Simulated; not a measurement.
Free-standing sheet of GdSeCl, relaxed with PBE+U+D3(BJ):

```yaml
crystal:
  lattice:
    - [3.94781, 0.00000, 0.00000]
    - [-1.97390, 3.41890, 0.00000]
    - [0.00000, 0.00000, 32.00000]
  periodic: [true, true, false]
  atoms:
    - { symbol: Gd, position: [0.00000, 0.00000, 0.50222] }
    - { symbol: Se, position: [0.33333, 0.66667, 0.55208] }
    - { symbol: Cl, position: [0.33333, 0.66667, 0.44571] }
```

All runs: unnamed code, plane waves and PAW. First level: PBE+U+D3(BJ), scalar-relativistic. Cutoff 420 eV; k points 9×9×1 on the computed 3-atom cell (Γ-centred); Gaussian smearing, width 0.02 eV; U_eff Gd 6.00 eV on the f shells (Löwdin-orthogonalised atomic orbitals); collinear spin with starting moments 7.7 0.0 0.0 μB. The sheet is isolated along c (Coulomb cut-off).

* Band gap on the sampled k points: 2.18 eV
* Least direct gap: 2.24 eV
* Ionisation potential from the Kohn-Sham band edge: 7.16 eV (top face), 6.49 eV (bottom face)
* Electron affinity from the Kohn-Sham band edge: 4.98 eV (top face), 4.31 eV (bottom face)
* Moment: 7.00 μB per cell

Task: What does PBE+U+D3(BJ) with spin-orbit coupling give at the same atoms (9×9×1 mesh, 420 eV, moments along c)?

Result: Band gap on the sampled k points 2.06 eV; least direct gap 2.16 eV; ionisation potential from the Kohn-Sham band edge 7.06 eV (top face), 6.39 eV (bottom face); electron affinity from the Kohn-Sham band edge 5.01 eV (top face), 4.34 eV (bottom face).

The easy axis wasn't searched, and levels with spin-orbit coupling depend on the moments' direction.

The sheet is a generated trial structure of the 1H type, which may not exist.

Spin-orbit coupling narrows the gap by 0.12 eV: against the vacuum the valence top moves by +0.10 eV and the conduction bottom by -0.03 eV.

Wall-clock times with 3 atoms in the input: PBE+U+D3(BJ) single point, 57 s; PBE+U+D3(BJ) single point with spin-orbit coupling, 3.3 min. They ran on 4 threads of Arm Neoverse V1. Launch command: `dft run input.yaml --threads 4 --pin off --max-ram 7168MiB --backend cpu --events-out ev --progress --plain --runs-dir out`. Each time covers all that its run computed. The hosts were shared, and the program was a development build.
